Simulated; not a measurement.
Level of theory: DFT PBE, scalar-relativistic, plane waves, PAW. All cells share a 420 eV cutoff and Γ-centred k meshes spaced at most about 0.3 Å⁻¹ (about 0.25 or finer for metals, 2π included). No spin polarisation.

Temperature and zero-point effects are left out.

Compare these two cells of AlGa2Sb3, each relaxed at this level.

A.

Space group P3m1 (No. 156). a = 4.397 Å, b = 4.397 Å, c = 10.767 Å, α = 90.00°, β = 90.00°, γ = 120.00°
| atom | site | symmetry | x | y | z |
| --- | --- | --- | --- | --- | --- |
| Al | 1b | 3m. | 0.3333 | 0.6667 | 0.4163 |
| Ga | 1a | 3m. | 0.0000 | 0.0000 | 0.7504 |
| Ga | 1c | 3m. | 0.6667 | 0.3333 | 0.0830 |
| Sb | 1a | 3m. | 0.0000 | 0.0000 | 0.0000 |
| Sb | 1b | 3m. | 0.3333 | 0.6667 | 0.6670 |
| Sb | 1c | 3m. | 0.6667 | 0.3333 | 0.3333 |

B.

Space group P3m1 (No. 156). a = 4.383 Å, b = 4.383 Å, c = 21.664 Å, α = 90.00°, β = 90.00°, γ = 120.00°
```json
{"atom": "Al", "site": "1a", "symmetry": "3m.", "x": "0.0000", "y": "0.0000", "z": "0.1666"}
{"atom": "Al", "site": "1a", "symmetry": "3m.", "x": "0.0000", "y": "0.0000", "z": "0.8332"}
{"atom": "Ga", "site": "1a", "symmetry": "3m.", "x": "0.0000", "y": "0.0000", "z": "0.5002"}
{"atom": "Ga", "site": "1c", "symmetry": "3m.", "x": "0.6667", "y": "0.3333", "z": "0.0003"}
{"atom": "Ga", "site": "1c", "symmetry": "3m.", "x": "0.6667", "y": "0.3333", "z": "0.3338"}
{"atom": "Ga", "site": "1c", "symmetry": "3m.", "x": "0.6667", "y": "0.3333", "z": "0.6667"}
{"atom": "Sb", "site": "1a", "symmetry": "3m.", "x": "0.0000", "y": "0.0000", "z": "0.2917"}
{"atom": "Sb", "site": "1a", "symmetry": "3m.", "x": "0.0000", "y": "0.0000", "z": "0.6249"}
{"atom": "Sb", "site": "1a", "symmetry": "3m.", "x": "0.0000", "y": "0.0000", "z": "0.9582"}
{"atom": "Sb", "site": "1c", "symmetry": "3m.", "x": "0.6667", "y": "0.3333", "z": "0.1249"}
{"atom": "Sb", "site": "1c", "symmetry": "3m.", "x": "0.6667", "y": "0.3333", "z": "0.4583"}
{"atom": "Sb", "site": "1c", "symmetry": "3m.", "x": "0.6667", "y": "0.3333", "z": "0.7914"}
```

Problem. Which form is favoured at zero pressure, and by what margin per atom?

Solution. A is lower, by 11 meV/atom. A has Al and Ga ordered on zinc blende sites, space group P3m1 (No. 156), 30.1 Å³/atom and a gap of 0.06 eV on its mesh; B has Al and Ga ordered on wurtzite sites, space group P3m1 (No. 156), 30.0 Å³/atom and no gap. In A, Al has 4 Sb at 2.69–2.70 Å; Ga on its first site has 4 Sb at 2.69 Å; around Sb on its first site lie 4 Ga at 2.69 Å; 3 more sites not described. In B, around Al on its first site lie 4 Sb at 2.69–2.71 Å; around Ga on its first site lie 4 Sb at 2.69–2.70 Å; around Sb on its first site lie 3 Ga at 2.69 Å and 1 Al at 2.71 Å; 9 more sites not described. Both come from invented guesses. Shaken at random and relaxed again, A came back. Checks on A: no imaginary mode on a 2×2×1 q mesh.

The k mesh leaves some 4 meV/atom of noise in the energy of each metallic cell. Spin–orbit coupling, which can matter for Sb, is left out. The zero gap of P3m1 at 30.0 Å³/atom may come from the functional, which often closes small gaps. Cells without such a test can be saddle points.
